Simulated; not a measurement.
Theory: DFT PBE, scalar-relativistic, plane waves, PAW. All cells share a 420 eV cutoff and Γ-centred k meshes spaced at most about 0.3 Å⁻¹ (about 0.25 or finer for metals, 2π included). No spin polarisation.

Temperature and zero-point effects are left out.

Two relaxed structures of BaY2Si2:

A.

Space group P6/mmm (No. 191). a = 4.024 Å, b = 4.024 Å, c = 11.127 Å, α = 90.00°, β = 90.00°, γ = 120.00°
| atom | site | symmetry | x | y | z |
| --- | --- | --- | --- | --- | --- |
| Ba | 1a | 6/mmm | 0.0000 | 0.0000 | 0.0000 |
| Y | 2e | 6mm | 0.0000 | 0.0000 | 0.3329 |
| Si | 2d | -6m2 | 0.3333 | 0.6667 | 0.5000 |

B.

Space group I4/mmm (No. 139). a = 4.836 Å, b = 4.836 Å, c = 12.269 Å, α = 90.00°, β = 90.00°, γ = 90.00°
```json
{"atom": "Ba", "site": "2a", "symmetry": "4/mmm", "x": "0.0000", "y": "0.0000", "z": "0.0000"}
{"atom": "Y", "site": "4d", "symmetry": "-4m2", "x": "0.0000", "y": "0.5000", "z": "0.2500"}
{"atom": "Si", "site": "4e", "symmetry": "4mm", "x": "0.0000", "y": "0.0000", "z": "0.3926"}
```

Question: Which form is favoured at zero pressure, and by what margin per atom?

Answer: B is lower, by 195 meV/atom. A has space group P6/mmm (No. 191), 31.2 Å³/atom and no gap on its mesh; B has the ThCr2Si2 type, space group I4/mmm (No. 139), 28.7 Å³/atom and no gap. Counting Si atoms around Ba and Y (those within 1.25 times the shortest such distance or 1.15 times the sum of covalent radii, 1.27 where that leaves under three; a plus sign parts nearer from farther groups; the shortest distance is added where it exceeds 1.18 times the sum of covalent radii), A has Ba 12+12 from 6.0 Å, Y 6 and B has Ba 8, Y 4. A holds Si–Si nets (shortest 2.32 Å); in B the shortest Si–Si distance is 2.64 Å, near bonding range too. The denser one is the lower, and pressure would at first widen the difference. Both come from invented guesses.

Cells relaxed within their symmetry can be saddle points.
